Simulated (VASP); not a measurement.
Runs of VASP 6.6.1 on Te2Pd. It takes space group Fm-3m (No. 225, cubic). Conventional cell: a = 6.675 Å, b = 6.675 Å, c = 6.675 Å, α = 90.00°, β = 90.00°, γ = 90.00°. Around Pd (site symmetry m-3m) lie 8 Te at 2.89 Å. Te (site symmetry -43m) has 4 Pd at 2.89 Å as nearest neighbours. Measurements of this composition are mostly on another form, of space group No. 164.

| level | spin | U | fixed moment (μB) | gap on the mesh (eV) | pressure (GPa) | moment (μB) |
| --- | --- | --- | --- | --- | --- | --- |
| PBEsol+U | off | Pd d U = 2 eV | - | none | -1.5 | - |
| PBEsol+U | collinear, zero start | Pd d U = 7 eV | - | none | -4.8 | 0.00 |
| PBEsol+U | collinear, ferromagnetic start | Pd d U = 7 eV | 0 | - | -4.8 | 0.00 |
| PBEsol+U | collinear, ferromagnetic start | Pd d U = 7 eV | - | none | -4.8 | 0.00 |
| PBE+U | collinear, ferromagnetic start | Pd d U = 4 eV | - | none | 1.5 | 0.00 |
| PBEsol+U | collinear, ferromagnetic start | Pd d U = 2 eV | - | none | -1.5 | 0.00 |
| PBEsol+U | collinear, random start | Pd d U = 7 eV | - | none | -4.8 | 0.00 |
| PBEsol+U | collinear, ferromagnetic start | Pd d U = 2 eV | 3 | - | (a) | 3.00 |
| PBEsol+U | collinear, random start | Pd d U = 2 eV | - | none | -1.5 | 0.00 |

Alike in all rows: task single point; potentials or basis VASP PAW PBE potentials, release 64 (Pd, Te); cell as given; k mesh 5 × 5 × 5; cutoff (eV) 520; smearing gaussian 0.05 eV.

Task: Fill in the values left out.

Result: (a) 4.2.

Caveats: the U is typed as a test and isn't derived for this compound; the PAW data sets were made with another functional, which shifts forces and pressure a little (some runs); the total moment is fixed, so each spin has its own Fermi level (some runs); U without spin polarisation on a metal has little footing (some runs); the moment is held away from its start (some runs).

A k mesh can miss the band edges, and the runs leave out spin-orbit coupling on Pd, Te.

A gap of «none» marks a metal or a gap under the smearing width.

Wall times with 3 atoms in the input: PBE+U single point, 21 s; PBEsol+U single point (8 runs), 13 to 26 s each. They ran on one MPI rank of Intel Xeon Platinum 8559C (Emerald Rapids). Launch command: `mpirun -np 1 vasp_std > vasp.out`. This isn't a like-for-like benchmark. The hosts were shared, so the times are rough.
